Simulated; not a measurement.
**Ordered cells of (Al,Ga)As on the zincblende lattice**

Small ordered supercells, each relaxed with r2SCAN; x is the share of Ga. They stand for particular orderings, not for the random alloy. The cells were built from prototypes, so some may not be known phases; spin polarisation is off.

AlGaAs₂ (P-4m2, 4 atoms):
```
Al As Ga
1.0
     4.01551    0.00000    0.00000
     0.00000    4.01551    0.00000
     0.00000    0.00000    5.66230
Al As Ga
1 2 1
Direct
  0.00000 0.00000 0.00000
  0.00000 0.50000 0.24927
  0.50000 0.00000 0.75073
  0.50000 0.50000 0.50000
```

AlGa₂As₃ (P3m1, 6 atoms):
```
Al Ga As
1.0
     4.01205    0.00000    0.00000
    -2.00603    3.47454    0.00000
     0.00000    0.00000    9.81134
Al Ga As
1 2 3
Direct
  0.00000 0.00000 0.99937
  0.66667 0.33333 0.66651
  0.33333 0.66667 0.33373
  0.66667 0.33333 0.91706
  0.33333 0.66667 0.58343
  0.00000 0.00000 0.24989
```

AlGa₂As₃ (I-4m2, 6 atoms):
```
Al As Ga
1.0
    -2.00577    2.00577    8.50083
     2.00577   -2.00577    8.50083
     2.00577    2.00577   -8.50083
Al As Ga
1 3 2
Direct
  0.00000 0.00000 0.00000
  0.41683 0.91683 0.50000
  0.75000 0.25000 0.50000
  0.08317 0.58317 0.50000
  0.33323 0.33323 0.00000
  0.66677 0.66677 0.00000
```

AlGa₃As₄ (P-4m2, 8 atoms):
```
Al As Ga
1.0
     4.01291    0.00000    0.00000
     0.00000    4.01291    0.00000
     0.00000    0.00000   11.31930
Al As Ga
1 4 3
Direct
  0.00000 0.00000 0.00000
  0.00000 0.50000 0.12479
  0.50000 0.00000 0.37514
  0.00000 0.50000 0.62486
  0.50000 0.00000 0.87521
  0.50000 0.50000 0.25022
  0.00000 0.00000 0.50000
  0.50000 0.50000 0.74978
```

The end members (d direct, i indirect):
```
             cell  x  volume (Å³/atom)   gap, PBE (eV)  gap, r2SCAN (eV)  gap, HSE06 (eV)
AlAs (zincblende)  0             22.88  1.46 i (Γ → X)    1.81 i (Γ → X)   2.09 i (Γ → X)
GaAs (zincblende)  1             22.74      0.47 d (Γ)        0.96 d (Γ)       1.36 d (Γ)
```

Q: Estimate the gaps of AlGa₂As₃ (I-4m2, 6 atoms), x = 0.667, and set its volume against the straight line.

A: 22.80 Å³ an atom (+0.1 % from the straight line); PBE 0.89 d (Γ), r2SCAN 1.38 d (Γ), HSE06 1.75 d (Γ) eV.

Q: Estimate the gaps of AlGaAs₂ (P-4m2, 4 atoms), x = 0.500, and set its volume against the straight line.

A: 22.83 Å³ an atom (+0.1 % from the straight line); PBE 1.07 d (Γ), r2SCAN 1.47 i (Γ → R), HSE06 1.87 i (Γ → R) eV.

Q: Estimate the gaps of AlGa₃As₄ (P-4m2, 8 atoms), x = 0.750, and set its volume against the straight line.

A: 22.78 Å³ an atom (0.0 % from the straight line); PBE 0.79 d (Γ), r2SCAN 1.29 d (Γ), HSE06 1.67 d (Γ) eV.

Q: Estimate the gaps of AlGa₂As₃ (P3m1, 6 atoms), x = 0.667, and set its volume against the straight line.

A: 22.80 Å³ an atom (0.0 % from the straight line); PBE 0.78 d (Γ), r2SCAN 1.26 d (Γ), HSE06 1.65 d (Γ) eV.

Spin-orbit coupling is left out.

The meshes of the hybrids are coarse, so their gaps aren't converged to the digits shown.

Cost: 32 timed runs behind this (inputs of 2 to 8 atoms) needed 0.92 s to 10 min of wall time each (median 19 s), on 2 to 4 threads of various AMD EPYC, Arm Neoverse and Intel Xeon processors (where recorded), plus one NVIDIA H100 GPU for one of the runs. Among them: PBE band structure (6 runs), 0.92 to 26 s each on 2 to 4 threads; r2SCAN single point (6 runs), 1.4 to 38 s each on 2 to 4 threads; r2SCAN relaxation (6 runs), 4.5 to 67 s each on 2 to 4 threads; PBE relaxation (6 runs), 3.3 to 53 s each on 2 to 4 threads; HSE06 single point (6 runs), 25 s to 10 min each on 2 to 4 threads, plus one NVIDIA H100 GPU for one of the runs. Launch command of the longest: `dft run input.yaml --threads 4 --pin off --max-ram 6451MiB --backend cpu --events-out ev --progress --plain --runs-dir out`. This isn't a like-for-like benchmark. Some hosts were shared, so the times are rough. The program was a development build.
